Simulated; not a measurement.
Theory: DFT PBE, scalar-relativistic, plane waves, PAW, and for the lanthanide a 4f-in-core norm-conserving potential. Cutoff 660 eV, Γ-centred meshes of about 0.25 Å⁻¹ or finer for metals and 0.3 Å⁻¹ for insulators (2π included), Gaussian smearing. No spin polarisation.

Relaxed forms of PrInBr₄:

Cell 1.

```
CELL_PARAMETERS angstrom
5.21141 -5.46304 0.00000
5.21141 5.46304 0.00000
0.00000 0.00000 4.51879
ATOMIC_POSITIONS crystal
Pr 0.50000 0.50000 0.50000
In 0.00000 0.00000 0.00000
Br 0.22342 0.22342 0.50000
Br 0.77658 0.77658 0.50000
Br 0.67846 0.32154 0.00000
Br 0.32154 0.67846 0.00000
```

Cell 2.

```
CELL_PARAMETERS angstrom
2.66231 1.53709 8.75311
-2.66231 1.53709 8.75311
0.00000 -3.07417 8.75311
ATOMIC_POSITIONS crystal
Pr 0.50000 0.50000 0.50000
In 0.00000 0.00000 0.00000
Br 0.38876 0.38876 0.38876
Br 0.61124 0.61124 0.61124
Br 0.86072 0.86072 0.86072
Br 0.13928 0.13928 0.13928
```

Cell 3.

```
CELL_PARAMETERS angstrom
5.14032 0.00000 0.00000
0.00000 5.14032 0.00000
0.00000 0.00000 7.91941
ATOMIC_POSITIONS crystal
Pr 0.00000 0.00000 0.00000
In 0.50000 0.50000 0.50000
Br 0.50000 0.00000 0.77940
Br 0.00000 0.50000 0.22060
Br 0.50000 0.00000 0.22060
Br 0.00000 0.50000 0.77940
```

**Question.** How do gap and energy differ between these forms?

**Answer.** Gaps on the mesh: 2.88 eV for cell 2, 2.41 eV for cell 1, 2.19 eV for cell 3. Lowest in energy is cell 1; cell 2 lies 12 meV/atom higher and cell 3 lies 24 meV/atom higher. The widest gap doesn't belong to the lowest form. Counting Br atoms around In and Pr (those within 1.25 times the shortest such distance or 1.15 times the sum of covalent radii, 1.27 where that leaves under three; the shortest distance is added where it exceeds 1.18 times the sum of covalent radii): cell 1 (Cmmm, 42.9 Å³/atom) has Pr 6, In 6 from 3.2 Å; cell 2 (R-3m, 35.8 Å³/atom) has Pr 8, In 8 from 3.4 Å; cell 3 (P4/mmm, 34.9 Å³/atom) has Pr 8, In 8 from 3.4 Å.

Gaps are read on each cell's k mesh and can be smaller between its points; Kohn–Sham gaps at this level usually fall short of measured ones. With atoms moved at random, cell 1 came back, yet its phonons dip to 7i cm⁻¹, so its stability is open. Other cells relaxed within their symmetry can be saddle points. Some candidate types were left out of the draw beforehand, so a known form may be missing.

The lanthanide is trivalent by construction, without f bands, f moments or other valences.

Wall times, where recorded: PBE cell relaxation (3 runs, 6 atoms), 1.7 to 3.1 min each on one thread; PBE phonon run, 13 min on 3 threads. They ran on Arm Neoverse V2. Launch command of the longest: `dft run input.yaml --threads 3 --pin off --max-ram 8448MiB --backend cpu --events-out ev --progress --plain --runs-dir out`. This isn't a like-for-like benchmark. The hosts were shared, so the times are rough. The program was a development build.
